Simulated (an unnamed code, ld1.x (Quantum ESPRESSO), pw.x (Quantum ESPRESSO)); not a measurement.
Equation-of-state test of one ultrasoft potential (tellurium (Te))

* Element: tellurium
* Generator: ld1.x (Quantum ESPRESSO) 7.5
* Type: ultrasoft
* Functional: PBE
* Relativity: scalar-relativistic
* Frozen core: [Kr] 4d10
* Valence charge: 6
* Reference configuration: 5s2 5p4
* Partial waves: 5s (bound): rcut 1.50, rcutus 1.80 bohr; 5s channel at -0.2 Ry: rcut 1.50, rcutus 1.80 bohr; 5p (bound): rcut 1.80, rcutus 2.10 bohr; 5p channel at 0.85 Ry: rcut 1.80, rcutus 2.10 bohr; 5d channel at 0.2 Ry: rcut 1.85, rcutus 2.20 bohr; 5d channel at 2.35 Ry: rcut 1.85, rcutus 2.20 bohr
* Local potential: all-electron potential smoothed inside 1.65 bohr (lloc = -1)
* Core correction: a·sin(br)/r model core inside 0.94 bohr
* Augmentation charge: built from norm-conserving waves at rcut, not smoothed further

Atomic tests: cutoffs needed: 10 Ry and 21 Ry (the cutoffs (Ry, on a coarse ladder) from which the occupation-weighted sum of valence levels, in a spherical-Bessel basis at the reference potential, stays within 10 and 1 mRy of its value at 400 Ry); ghost test: ghost state, extra bound levels that the all-electron valence spectrum of the same l lacks: s at -10.6 eV; a true bound ghost makes a file unfit for plane-wave use (spherical-Bessel basis up to 400 Ry, 20 bohr box); configuration tests: 1 of 7 tests not solved or not reliable.

Crystal test: sc Te in pw.x 7.5, no spin, 10³ k-points, Fermi–Dirac smearing 0.01 Ry, cutoffs 40/600 Ry. The lattice is a test structure that the element need not adopt, and mesh and smearing are coarse.

pw.x input:

```
&control
  calculation='scf', prefix='x', pseudo_dir='./', outdir='./tmp', tstress=.true., disk_io='low'
/
&system
  ibrav=0, nat=1, ntyp=1, ecutwfc=40, ecutrho=600, nbnd=10,
  occupations='smearing', smearing='fd', degauss=0.01
/
&electrons
  conv_thr=1e-09, mixing_beta=0.4, electron_maxstep=70
/
ATOMIC_SPECIES
Te 1.0 Te.UPF
CELL_PARAMETERS angstrom
  3.20519988 0.00000000 0.00000000
  0.00000000 3.20519988 0.00000000
  0.00000000 0.00000000 3.20519988
ATOMIC_POSITIONS crystal
Te 0.0000 0.0000 0.0000
K_POINTS automatic
10 10 10 0 0 0
```

```bash
pw.x < Te.scf.in > Te.scf.out
```

How does the run end?

Failed: no self-consistency to 1e-9 Ry within 70 iterations. Note: ghost state, extra bound levels that the all-electron valence spectrum of the same l lacks: s at -10.6 eV. A true bound ghost makes a file unfit for plane-wave use. Atomic configuration tests: 1 of 7 tests not solved or not reliable. The log shows:

```
Message from routine setup:
     using ibrav=0 with symmetry is DISCOURAGED, use correct ibrav instead
     lattice parameter (alat)  =       6.0569  a.u.
     unit-cell volume          =     222.2092 (a.u.)^3
     number of electrons       =         6.00
     number of Kohn-Sham states=           10
     kinetic-energy cutoff     =      40.0000  Ry
     charge density cutoff     =     600.0000  Ry
     scf convergence threshold =      1.0E-09
     Exchange-correlation= PBE
     number of k points=    56  Fermi-Dirac smearing, width (Ry)=  0.0100
     iteration #  1     ecut=    40.00 Ry     beta= 0.40
     total energy              =     -57.68610028 Ry
     estimated scf accuracy    <       0.97048576 Ry
     iteration #  2     ecut=    40.00 Ry     beta= 0.40
     total energy              =     -58.04464646 Ry
     estimated scf accuracy    <       0.17959233 Ry
     iteration #  3     ecut=    40.00 Ry     beta= 0.40
     total energy              =     -57.99503431 Ry
     estimated scf accuracy    <       0.08774031 Ry
     iteration #  4     ecut=    40.00 Ry     beta= 0.40
     total energy              =     -57.96973746 Ry
     estimated scf accuracy    <       0.06894943 Ry
     [... 62 iterations left out ...]
     iteration # 67     ecut=    40.00 Ry     beta= 0.40
     total energy              =     -58.00452995 Ry
     estimated scf accuracy    <       0.02434049 Ry
     iteration # 68     ecut=    40.00 Ry     beta= 0.40
     total energy              =     -58.00439294 Ry
     estimated scf accuracy    <       0.02193516 Ry
     iteration # 69     ecut=    40.00 Ry     beta= 0.40
     total energy              =     -58.00606302 Ry
     estimated scf accuracy    <       0.02027792 Ry
     iteration # 70     ecut=    40.00 Ry     beta= 0.40
     total energy              =     -58.00659690 Ry
     estimated scf accuracy    <       0.03506057 Ry
     convergence NOT achieved after  70 iterations: stopping
```
